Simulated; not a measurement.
These are results of DFT PBE, scalar-relativistic, plane waves, PAW, and for the lanthanide a 4f-in-core norm-conserving potential, in the program, not measurements. Settings: cutoff 690 eV, Γ-centred meshes spaced at most about 0.3 Å⁻¹, and about 0.25 Å⁻¹ or finer for metals (2π included), Gaussian smearing. No spin polarisation.

Temperature and zero-point effects are left out.

Two forms of Ho3Ge2F were relaxed alike.

1.

```xyz
6
Lattice="3.9546 0.0000 0.0000 0.0000 3.9546 0.0000 0.0000 0.0000 8.7470" Properties=species:S:1:pos:R:3 pbc="T T T"
Ho    0.0000    0.0000    5.5280
Ho    0.0000    0.0000    2.4736
Ho    1.9773    1.9773    8.2281
Ge    0.0000    0.0000    8.3235
Ge    1.9773    1.9773    4.4384
F     1.9773    1.9773    1.6227
```

2.

```xyz
6
Lattice="4.1693 0.0000 0.0000 -2.0847 3.6107 0.0000 0.0000 0.0000 8.9088" Properties=species:S:1:pos:R:3 pbc="T T T"
Ho    2.0847    1.2036    1.3439
Ho    0.0000    2.4072    7.5650
Ho    0.0000    0.0000    4.4544
Ge    2.0847    1.2036    6.1410
Ge    0.0000    2.4072    2.7678
F     0.0000    0.0000    0.0000
```

Question: Which is lower in energy, and by how much?

Answer: Cell 2 is lower, by 136 meV/atom. Cell 1 has space group P4mm (No. 99), 22.8 Å³/atom and no gap on its mesh; cell 2 has space group P-3m1 (No. 164), 22.4 Å³/atom and no gap. Counting Ge or Ho atoms around F (for each partner element, those within 1.25 times its shortest distance or 1.15 times the sum of covalent radii, where it is the nearest in units of that sum or under 1.3), cell 1 has F 1 and cell 2 has F 6. In cell 1, Ho on its first site has 1 Ge at 2.80 Å, 4 Ge at 3.00 Å and 1 Ho at 3.05 Å; around Ge on its first site lie 6 Ho at 2.80–2.90 Å; F is surrounded by 1 Ho at 2.14 Å, 1 Ge at 2.82 Å and 4 Ho at 2.92 Å; 3 more sites not described. In cell 2, Ho on a site of symmetry 3m is surrounded by 3 F at 2.76 Å and 3 Ge at 2.80 Å; around Ge lie 6 Ho at 2.80–2.94 Å; F has 6 Ho at 2.76 Å; 1 more site not described. Both come from invented guesses. The lowest form computed isn't among them: it has space group R-3m (No. 166), 27.7 Å³/atom and lies 103 meV/atom below the best shown.

Cells relaxed within their symmetry can be saddle points. Some candidate types were left out of the draw beforehand, so a known form may be missing.

The lanthanide is trivalent by construction, without f bands, f moments or other valences.
